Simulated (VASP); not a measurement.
# MgSe (F-43m) in VASP: notebook

One crystal, MgSe, is run at these levels: PBE; tasks: relaxation of cell and atoms.

Program: VASP 6.6.1. These are calculated values, not measurements. Logs are shortened: lines on timing, memory, paths and dates and some standing lists are left out, and cuts for length are marked.

## 1. Starting point

It takes space group F-43m (No. 216, cubic). Conventional cell: a = 6.002 Å, b = 6.002 Å, c = 6.002 Å, α = 90.00°, β = 90.00°, γ = 90.00°. Around Mg (site symmetry -43m) lie 4 Se at 2.60 Å. Se (site symmetry -43m) has 4 Mg at 2.60 Å as nearest neighbours.

The cell was built by a generator and needn't be a form met in nature.

## 2. Relaxation of cell and atoms, PBE

Input file INCAR:

```
SYSTEM = MgSe
  PREC = Accurate
  ENCUT = 520
  EDIFF = 1E-6
  ISMEAR = 0
  SIGMA = 0.03
  LREAL = .False.
  LASPH = .True.
  NELM = 120
  ALGO = Normal
  ISIF = 3
  LWAVE = .False.
  LCHARG = .False.
  GGA = PE
  IBRION = 2
  NSW = 90
  EDIFFG = -0.01
```

Input file KPOINTS:

```
regular mesh
0
Gamma
  7 7 7
  0 0 0
```

Input file POSCAR:

```
MgSe
1.0
    0.0000000000      3.0010000000      3.0010000000
    3.0010000000      0.0000000000      3.0010000000
    3.0010000000      3.0010000000      0.0000000000
Mg Se
1 1
Direct
    0.0000000000      0.0000000000      0.0000000000
    0.2500000000      0.2500000000      0.2500000000
```

Potentials or basis: VASP PAW PBE potentials, release 64 (Mg, Se).

The run is started by

```sh
cat potpaw_PBE.64/Mg/POTCAR potpaw_PBE.64/Se/POTCAR > POTCAR
mpirun -np 1 vasp_std > vasp.out
```

OUTCAR:

```text
SYSTEM = MgSe
   PREC = Accurate
   ENCUT = 520
   EDIFF = 1E-6
   ISMEAR = 0
   LREAL = .False.
   LASPH = .True.
   NELM = 120
   ISIF = 3
   GGA = PE
   IBRION = 2
   NSW = 90
   EDIFFG = -0.01

 ion  position               nearest neighbor table
   1  0.000  0.000  0.000-   2 2.60   2 2.60   2 2.60   2 2.60
   2  0.250  0.250  0.250-   1 2.60   1 2.60   1 2.60   1 2.60

  LATTYP: Found a face centered cubic cell.
 ALAT       =     6.0020000000

  Lattice vectors:

 A1 = (   0.0000000000,   3.0010000000,   3.0010000000)
 A2 = (   3.0010000000,   0.0000000000,   3.0010000000)
 A3 = (   3.0010000000,   3.0010000000,   0.0000000000)

Analysis of symmetry for initial positions (statically):
=====================================================================
 Subroutine PRICEL returns:
 Original cell was already a primitive cell.

 Routine SETGRP: Setting up the symmetry group for a
 face centered cubic supercell.

 Subroutine GETGRP returns: Found 24 space group operations
 (whereof 24 operations were pure point group operations)
 out of a pool of 48 trial point group operations.

The static configuration has the point symmetry T_d .

Analysis of symmetry for dynamics (positions and initial velocities):
=====================================================================
 Subroutine PRICEL returns:
 Original cell was already a primitive cell.

 Routine SETGRP: Setting up the symmetry group for a
 face centered cubic supercell.

 Subroutine GETGRP returns: Found 24 space group operations
 (whereof 24 operations were pure point group operations)
 out of a pool of 48 trial point group operations.

The dynamic configuration has the point symmetry T_d .

 Subroutine INISYM returns: Found 24 space group operations
 (whereof 24 operations are pure point group operations),
 and found     1 'primitive' translations

----------------------------------------------------------------------------------------

                                     Primitive cell

  volume of cell :      54.0540

  direct lattice vectors                    reciprocal lattice vectors
     0.000000000  3.001000000  3.001000000    -0.166611130  0.166611130  0.166611130
     3.001000000  0.000000000  3.001000000     0.166611130 -0.166611130  0.166611130
     3.001000000  3.001000000  0.000000000     0.166611130  0.166611130 -0.166611130

  length of vectors
     4.244054901  4.244054901  4.244054901     0.288578942  0.288578942  0.288578942

  position of ions in fractional coordinates (direct lattice)
     0.000000000  0.000000000  0.000000000
     0.250000000  0.250000000  0.250000000

  ion indices of the primitive-cell ions
   primitive index   ion index
                 1           1
                 2           2

----------------------------------------------------------------------------------------

 KPOINTS: regular mesh

Automatic generation of k-mesh.
 Grid dimensions read from file:
 generate k-points for:    7    7    7

 Generating k-lattice:

  Cartesian coordinates                     Fractional coordinates (reciprocal lattice)
    -0.023801590  0.023801590  0.023801590     0.142857143  0.000000000  0.000000000
     0.023801590 -0.023801590  0.023801590     0.000000000  0.142857143  0.000000000
     0.023801590  0.023801590 -0.023801590     0.000000000  0.000000000  0.142857143

  Length of vectors
     0.041225563  0.041225563  0.041225563

  Shift w.r.t. Gamma in fractional coordinates (k-lattice)
     0.000000000  0.000000000  0.000000000

 Subroutine IBZKPT returns following result:
 ===========================================

 Found     20 irreducible k-points:

 Following reciprocal coordinates:
            Coordinates               Weight
  0.000000  0.000000  0.000000      1.000000
  0.142857  0.000000  0.000000      8.000000
  0.285714  0.000000  0.000000      8.000000
  0.428571  0.000000  0.000000      8.000000
  0.142857  0.142857  0.000000      6.000000
  0.285714  0.142857  0.000000     24.000000
[... 12 lines left out ...]
 -0.428571  0.428571  0.142857     24.000000
 -0.285714  0.428571  0.142857     24.000000
   k-points           NKPTS =     20   k-points in BZ     NKDIM =     20   number of bands    NBANDS=      8
   number of dos      NEDOS =    301   number of ions     NIONS =      2
   total plane-waves  NPLWV =  32768
   dimension x,y,z NGX =    32 NGY =   32 NGZ =   32
   dimension x,y,z NGXF=    64 NGYF=   64 NGZF=   64
   ions per type =               1   1
   NGX,Y,Z   is equivalent  to a cutoff of  12.53, 12.53, 12.53 a.u.
   NGXF,Y,Z  is equivalent  to a cutoff of  25.07, 25.07, 25.07 a.u.
 SYSTEM =  MgSe
   PREC   = accura    normal or accurate (medium, high low for compatibility)
   ISTART =      0    job   : 0-new  1-cont  2-samecut
   ICHARG =      2    charge: 1-file 2-atom 10-const
   ISPIN  =      1    spin polarized calculation?
   LNONCOLLINEAR =      F non collinear calculations
   LSORBIT =      F    spin-orbit coupling
   LASPH  =      T    aspherical Exc in radial PAW
   ENCUT  =  520.0 eV  38.22 Ry    6.18 a.u.   7.89  7.89  7.89*2*pi/ulx,y,z
   NELM   =    120;   NELMIN=  2; NELMDL= -5     # of ELM steps
   EDIFF  = 0.1E-05   stopping-criterion for ELM
   LREAL  =      F    real-space projection
   EDIFFG = -.1E-01   stopping-criterion for IOM
   NSW    =     90    number of steps for IOM
   IBRION =      2    ionic relax: 0-MD 1-quasi-New 2-CG
   NFREE  =      1    steps in history (QN), initial steepest desc. (CG)
   ISIF   =      3    stress and relaxation
   ISYM   =      2    0-nonsym 1-usesym 2-fastsym
   POTIM  = 0.5000    time-step for ionic-motion
   TEBEG  =    0.0;   TEEND  =   0.0 temperature during run
   PSTRESS=    0.0 pullay stress
   NELECT =       8.0000    total number of electrons
   NUPDOWN=      -1.0000    fix difference up-down
   EMIN   =  10.00;   EMAX   =-10.00  energy-range for DOS
   EFERMI =   0.00;   METHOD = LEGACY
   ISMEAR =     0;   SIGMA  =   0.03  broadening in eV -4-tet -1-fermi 0-gaus
   EFERMI_NEDOS =   21; number of points for ismear=-14 and -15
   IALGO  =     38    algorithm
   IMIX   =      4    mixing-type and parameters
     AMIX     =   0.40;   BMIX     =  1.00
     AMIX_MAG =   1.60;   BMIX_MAG =  1.00
  volume/ion in A,a.u.               =      27.03       182.39
  Fermi-wavevector in a.u.,A,eV,Ry     =   0.865955  1.636418 10.202719  0.749879
  Thomas-Fermi vector in A             =   1.984274
   LORBIT       =      0    0 simple, 1 ext, 2 COOP (PROOUT), +10 PAW based schemes
   GGA     = PE    functional components
   LHFCALC =     F    Hartree Fock is set to
   AEXX    =    0.0000 exact exchange contribution
   IVDW    =     0    specifies the selected vdW correction
   LEPSILON=     F    determine dielectric tensor
   LRPA    =     F    only Hartree local field effects (RPA)
 conjugate gradient relaxation of ions
 non-spin polarized calculation
 Gauss-broadening in eV      SIGMA  =   0.03
  energy-cutoff  :      520.00
  volume of cell :       54.05
 maximum number of plane-waves:      1468
   NGX = 15   NGY = 15   NGZ = 15

--------------------------------------- Ionic step        1  -------------------------------------------

 number of electron       8.0000000 magnetization

 Free energy of the ion-electron system (eV)
  ---------------------------------------------------
  ext. energy  EPLUGINS =         0.00000000
  ---------------------------------------------------
  free energy    TOTEN  =        -7.51955080 eV

  energy without entropy =       -7.51955080  energy(sigma->0) =       -7.51955080

------------------------ aborting loop because EDIFF is reached ----------------------------------------

  FORCE on cell =-STRESS in cart. coord.  units (eV):
  Direction    XX          YY          ZZ          XY          YZ          ZX
  --------------------------------------------------------------------------------------
  -------------------------------------------------------------------------------------
  Total       -0.0667294     -0.0667294     -0.0667294     -0.0000000     -0.0000000     -0.0000000
  in kB       -1.9778799     -1.9778799     -1.9778799     -0.0000000     -0.0000000     -0.0000000
  external PRESSURE =      -1.9778799 kB  Pullay stress =       0.0000000 kB

 VOLUME and BASIS-vectors are now :
 -----------------------------------------------------------------------------
  energy-cutoff  :      520.00
  volume of cell :       54.05
      direct lattice vectors                 reciprocal lattice vectors
     0.000000000  3.001000000  3.001000000    -0.166611130  0.166611130  0.166611130
     3.001000000  0.000000000  3.001000000     0.166611130 -0.166611130  0.166611130
     3.001000000  3.001000000  0.000000000     0.166611130  0.166611130 -0.166611130

 POSITION                                       TOTAL-FORCE (eV/Angst)
 -----------------------------------------------------------------------------------
      0.00000      0.00000      0.00000         0.000000      0.000000      0.000000
      1.50050      1.50050      1.50050        -0.000000     -0.000000     -0.000000
 -----------------------------------------------------------------------------------
    total drift:                               -0.000000     -0.000000     -0.000000

  FREE ENERGIE OF THE ION-ELECTRON SYSTEM (eV)
  ---------------------------------------------------
  free  energy   TOTEN  =        -7.5195507980 eV

  energy  without entropy=       -7.5195507980  energy(sigma->0) =       -7.51955080

--------------------------------------- Ionic step        2  -------------------------------------------

 number of electron       8.0000000 magnetization

 Free energy of the ion-electron system (eV)
  ---------------------------------------------------
  ext. energy  EPLUGINS =         0.00000000
  ---------------------------------------------------
  free energy    TOTEN  =        -7.51971331 eV

  energy without entropy =       -7.51971331  energy(sigma->0) =       -7.51971331

 E-fermi :   0.6826     XC(G=0):  -8.0960

 val. band max:        0.5378296027   @ k =   0.0000   0.0000   0.0000
 cond. band min:       3.0797557937   @ k =   0.0000   0.0000   0.0000
 fundamental gap:      2.5419261910
 Fermi energy:         0.6825604068

 k-point     1 :       0.0000    0.0000    0.0000
  band No.  band energies     occupation
      1     -10.9921      2.00000
      2       0.5378      2.00000
      3       0.5378      2.00000
      4       0.5378      2.00000
      5       3.0798      0.00000
      6       7.5931      0.00000
      7       7.5931      0.00000
      8       7.5931      0.00000

 k-point     2 :       0.1429    0.0000    0.0000
  band No.  band energies     occupation
      1     -10.9027      2.00000
      2      -0.3889      2.00000
      3       0.4628      2.00000
      4       0.4628      2.00000
      5       3.9616      0.00000
      6       7.3996      0.00000
      7       7.8007      0.00000
      8       7.8007      0.00000

 k-point     3 :       0.2857    0.0000    0.0000
  band No.  band energies     occupation
      1     -10.6866      2.00000
      2      -1.6831      2.00000
      3       0.3085      2.00000
      4       0.3085      2.00000
      5       4.7001      0.00000
      6       7.7916      0.00000
      7       7.7916      0.00000
      8       7.8132      0.00000
[... 166 lines left out ...]
 k-point    19 :      -0.4286    0.4286    0.1429
  band No.  band energies     occupation
      1     -10.3212      2.00000
      2      -2.0986      2.00000
      3      -0.8967      2.00000
      4      -0.6025      2.00000
      5       4.9770      0.00000
      6       6.3543      0.00000
      7       8.5639      0.00000
      8      10.2621      0.00000

 k-point    20 :      -0.2857    0.4286    0.1429
  band No.  band energies     occupation
      1     -10.3022      2.00000
      2      -1.9314      2.00000
      3      -1.3555      2.00000
      4      -0.5561      2.00000
      5       5.5328      0.00000
      6       7.1757      0.00000
      7       8.3522      0.00000
      8       8.7480      0.00000

------------------------ aborting loop because EDIFF is reached ----------------------------------------

  FORCE on cell =-STRESS in cart. coord.  units (eV):
  Direction    XX          YY          ZZ          XY          YZ          ZX
  --------------------------------------------------------------------------------------
  -------------------------------------------------------------------------------------
  Total       -0.0009203     -0.0009203     -0.0009203     -0.0000000      0.0000000     -0.0000000
  in kB       -0.0274096     -0.0274096     -0.0274096     -0.0000000      0.0000000     -0.0000000
  external PRESSURE =      -0.0274096 kB  Pullay stress =       0.0000000 kB

 VOLUME and BASIS-vectors are now :
 -----------------------------------------------------------------------------
  energy-cutoff  :      520.00
  volume of cell :       53.79
      direct lattice vectors                 reciprocal lattice vectors
    -0.000000000  2.996169584  2.996169584    -0.166879740  0.166879740  0.166879740
     2.996169584 -0.000000000  2.996169584     0.166879740 -0.166879740  0.166879740
     2.996169584  2.996169584 -0.000000000     0.166879740  0.166879740 -0.166879740

 POSITION                                       TOTAL-FORCE (eV/Angst)
 -----------------------------------------------------------------------------------
     -0.00000      2.99617      2.99617         0.000000     -0.000000      0.000000
      1.49808      1.49808      1.49808        -0.000000      0.000000     -0.000000
 -----------------------------------------------------------------------------------
    total drift:                               -0.000000     -0.000000     -0.000000

  FREE ENERGIE OF THE ION-ELECTRON SYSTEM (eV)
  ---------------------------------------------------
  free  energy   TOTEN  =        -7.5197133079 eV

  energy  without entropy=       -7.5197133079  energy(sigma->0) =       -7.51971331

 reached required accuracy - stopping structural energy minimisation
```

Run time: 8.4 s. Hardware: 1 thread of AMD EPYC 9R45 (Zen 5), shared host; peak memory 0.15 GiB.

Results:

```yaml
Free_energy: -7.5197 eV
Relaxed_volume: 26.90 Å³/atom
Relaxed_cell: a = 4.237 Å, b = 4.237 Å, c = 4.237 Å, α = 60.00°, β = 60.00°, γ = 60.00°
Space_group_after_relaxing_to_0.05_Å: F-43m (No. 216)
Energy_gained_by_relaxing: 0.1 meV/atom
Ionic_steps: 2
Pressure_after_relaxing: 0.0 GPa
Band_gap_on_the_k_mesh: 2.54 eV, direct
```

The path:
| step | energy change (eV) | largest force (eV/Å) | pressure (GPa) | volume (Å³) |
| --- | --- | --- | --- | --- |
| 1 | 0.0000 | 0.0000 | -0.20 | 54.05 |
| 2 | -0.0002 | 0.0000 | 0.00 | 53.79 |

Final structure:
```xyz
2
Lattice="0.0000 2.9962 2.9962 2.9962 0.0000 2.9962 2.9962 2.9962 0.0000" Properties=species:S:1:pos:R:3 pbc="T T T"
Mg    0.0000    2.9962    2.9962
Se    1.4981    1.4981    1.4981
```

Levels at points of the mesh, in eV from the valence-band top:
```csv
k point,band 2,band 3,band 4,band 5,band 6,band 7
"(0.00, 0.00, 0.00)",0.00,0.00,0.00,2.54,7.06,7.06
```

## 3. Relaxation of cell and atoms, PBE

This run uses another cell than the first one, of 26.90 Å³/atom, 0.995 times its volume.

INCAR: that of step 2 with these lines changed.

```diff
@@ -3,3 +3,3 @@
   ENCUT = 520
-  EDIFF = 1E-6
+  EDIFF = 1E-7
   ISMEAR = 0
@@ -15,3 +15,4 @@
   IBRION = 2
-  NSW = 90
-  EDIFFG = -0.01
+  NSW = 60
+  EDIFFG = -0.005
+  POTIM = 0.3
```

KPOINTS is that of step 2.

Input file POSCAR:

```
MgSe                                    
1.0
   -0.0000000000      2.9961695843      2.9961695843
    2.9961695843     -0.0000000000      2.9961695843
    2.9961695843      2.9961695843     -0.0000000000
  Mg              Se            
     1     1
Direct
     1.0000000000000000    0.0000000000000000    0.0000000000000000
     0.2500000000000000    0.2500000000000000    0.2500000000000000
```

Potentials or basis: VASP PAW PBE potentials, release 64 (Mg, Se).

The run is started by

```sh
cat potpaw_PBE.64/Mg/POTCAR potpaw_PBE.64/Se/POTCAR > POTCAR
mpirun -np 1 vasp_std > vasp.out
```

Wall time 6.5 s (1 thread of AMD EPYC 9R45 (Zen 5), shared host); peak memory 0.15 GiB.

The run converged. Its results:

- Free energy: -7.5197 eV
- Pressure after relaxing: 0.0 GPa
- Band gap on the k mesh: 2.54 eV, direct

Final structure:
```
Mg Se
1.0
     0.00000    2.99617    2.99617
     2.99617    0.00000    2.99617
     2.99617    2.99617    0.00000
Mg Se
1 1
Cartesian
  0.0000 0.0000 0.0000
  1.4981 1.4981 1.4981
```

Levels at points of the mesh, in eV from the valence-band top:
```csv
k point,band 1,band 2,band 3,band 4,band 5,band 6,band 7,band 8
"(0.00, 0.00, 0.00)",-11.53,0.00,0.00,0.00,2.54,7.06,7.06,7.06
```

Caveat: the relaxation stopped at its first step, so nothing moved.
